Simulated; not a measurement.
Input and output of a band-structure calculation on an ordered 8-atom cell of GaB3Sb4 on the zincblende lattice (P-4m2) (a plane-wave code, PBE). The cell was relaxed beforehand with r2SCAN.

Input (YAML):
```yaml
crystal:
  lattice:
    - [3.848351603, 0.0, 0.0]
    - [0.0, 3.848351603, 0.0]
    - [0.0, 0.0, 11.0642367963]
  atoms:
    - { symbol: B, position: [0.0, 0.0, 0.7681461329] }
    - { symbol: Sb, position: [0.0, 0.5, 0.8840582556] }
    - { symbol: B, position: [0.5, 0.5, 0.0] }
    - { symbol: Sb, position: [0.5, 0.0, 0.1159417444] }
    - { symbol: B, position: [0.0, 0.0, 0.2318538671] }
    - { symbol: Sb, position: [0.0, 0.5, 0.3479306814] }
    - { symbol: Ga, position: [0.5, 0.5, 0.5] }
    - { symbol: Sb, position: [0.5, 0.0, 0.6520693186] }
kpoints:
  mp_grid: { grid: [6, 6, 2] }
  band_path:
    path:
      - [[0.0, 0.0, 0.0], [-3.913270122681e-51, 0.5, -2.025258337688e-34], [0.5, 0.5, -3.513512162802e-19], [0.0, 0.0, 0.0], [-5.455469276117e-37, -1.469584418117e-51, 0.5], [-5.455469276117e-37, 0.5, 0.5], [0.5, 0.5, 0.5], [-5.455469276117e-37, -1.469584418117e-51, 0.5]]
      - [[-3.913270122681e-51, 0.5, -2.025258337688e-34], [-5.455469276117e-37, 0.5, 0.5]]
      - [[0.5, 0.5, -3.513512162802e-19], [0.5, 0.5, 0.5]]
    npoints: 10
hamiltonian:
  xc: pbe
scf:
  occupations: { method: fermi_dirac, width: 0.02 }
  n_extra_bands: 6
output:
  forces: true
  stress: true
  eigenvalues: true
  write_density: true
  write_potential: true
  elf: true
  volumetric_format: npy
```

Command: `dft run input.yaml --threads 4 --pin off --max-ram 6451MiB --backend cpu --events-out ev --progress --plain --runs-dir out`. Wall time 15 s on 4 threads of Arm Neoverse V2 (shared host); peak host memory 0.75 GiB.

Problem. What will the output look like, and what does it show?

Solution. Main lines of the log:
```
Pseudopotential: B, paw, valence charge 3, recommended cutoff 420 eV (normal)
Pseudopotential: Sb, paw, valence charge 15, recommended cutoff 420 eV (normal)
Pseudopotential: Ga, paw, valence charge 13, recommended cutoff 420 eV (normal)
Functional definition: PBE
Crystal: 8 atoms, lattice volume = 163.859 Å³
Basis set: ecut = 420 eV, 3237 PW (Γ)
Bands: 47, of which v1, the nominal top of the filled ones, is band 41 counted from 1 (40 counted from 0)
Symmetry: 8 space group operations
Space group: P-4m2 (ITA 115)
k-points: 20 of 72
preconditioner: auto → LDOS  [σ=0.020 eV  ℏωp=18.8 eV  β→1.0]
SCF converged after 7 iterations
Free energy (F): -30185.947472 eV
Internal energy: -30185.946499 eV  (E = F + TS)
E sigma→0 (E₀):  -30185.946986 eV
Entropy (-TS):   -0.000973 eV (-0.122 meV/atom)
Fermi energy:    10.141099 eV
--- Forces (eV/Å), atoms counted from 1 ---
  atom   1  B       0.00000      0.00000    -0.01504
  atom   2  Sb      0.00000      0.00000    -0.02403
  atom   3  B       0.00000      0.00000      0.00000
  atom   4  Sb      0.00000      0.00000      0.02403
  atom   5  B       0.00000      0.00000      0.01504
  atom   6  Sb      0.00000      0.00000    -0.24949
  atom   7  Ga      0.00000      0.00000      0.00000
  atom   8  Sb      0.00000      0.00000      0.24949
--- Stress (GPa, compression-positive) ---
        1.369079       0.000000       0.000000
        0.000000       1.369079       0.000000
        0.000000       0.000000       1.774962
  P = ⅓ Tr σ = 1.5044 GPa (15.044 kbar)
```
The trailing digits, and the zero of the energies, depend on the potentials and thresholds.

Levels along the path, in eV from the valence top (v1 is the last filled band, c1 the first empty one):
```tsv
point	distance (1/Å)	v3	v2	v1	c1	c2
Γ	0.00	-0.47	0.00	0.00	0.13	0.46
·	0.41	-2.06	-1.92	-0.28	0.89	1.43
X	0.82	-1.94	-1.92	-0.55	0.60	0.73
·	1.22	-3.07	-2.86	-2.80	1.41	1.47
M	1.63	-3.70	-3.70	-3.53	-0.04	0.65
·	2.21	-2.54	-2.04	-1.83	0.84	1.66
Γ	2.79	-0.47	0.00	0.00	0.13	0.46
·	2.93	-1.03	-0.24	-0.24	0.12	0.40
Z	3.07	-1.66	-0.49	-0.49	0.12	0.35
·	3.48	-1.50	-1.19	-0.44	0.85	0.99
R	3.89	-2.38	-2.31	-0.56	1.42	1.46
·	4.30	-3.05	-2.96	-2.60	0.87	0.98
A	4.70	-4.14	-3.95	-3.95	0.93	1.57
·	5.28	-2.87	-2.20	-1.90	1.87	2.08
Z	5.86	-1.66	-0.49	-0.49	0.12	0.35
X	5.86	-1.94	-1.92	-0.55	0.60	0.73
·	5.97	-2.22	-2.21	-0.56	0.81	0.98
·	6.11	-2.38	-2.31	-0.56	1.34	1.49
R	6.14	-2.38	-2.31	-0.56	1.42	1.46
M	6.14	-3.70	-3.70	-3.53	-0.04	0.65
·	6.23	-3.74	-3.74	-3.62	0.10	0.75
·	6.37	-4.03	-3.91	-3.91	0.77	1.32
A	6.43	-4.14	-3.95	-3.95	0.93	1.57
```

Planar averages along the third cell vector, from rho_z.tsv and v_z.tsv (valence density with its augmentation; electrostatic potential energy of an electron, of which only differences have a meaning):
```tsv
z (Å)	ρ (e/Å³)	v_es (eV)
0.00	0.231	5.12
0.44	0.268	5.53
0.89	0.561	4.77
1.48	0.883	4.38
1.92	0.333	5.39
2.36	0.239	5.32
2.80	0.242	5.41
3.39	0.485	5.05
3.84	1.034	4.40
4.28	0.498	5.20
4.72	0.234	6.93
5.16	0.464	6.80
5.75	0.815	6.61
6.20	0.238	7.09
6.64	0.341	5.81
7.08	0.951	4.49
7.52	0.698	4.70
8.11	0.259	5.60
8.56	0.230	5.18
9.00	0.280	5.55
9.44	0.648	4.63
10.03	0.794	4.46
10.47	0.307	5.48
10.92	0.235	5.22
```

With PBE the bands overlap by 0.04 eV (counted from 1, band 41 peaks at Γ and band 42 bottoms out at M): no gap. Edges are sought over the mesh and the listed points. The mean pressure at these positions is +1.50 GPa, compression counted positive. The largest force is 0.25 eV/Å.

(Calculated; spin-unpolarised; the phase may be known or hypothetical.)

No spin-orbit coupling is included; it can move band edges with weight on the heavy atoms by tenths of an eV.

Gaps or overlaps of about a tenth of an eV are at the limit of these meshes: between the points read a gap can be smaller or closed.
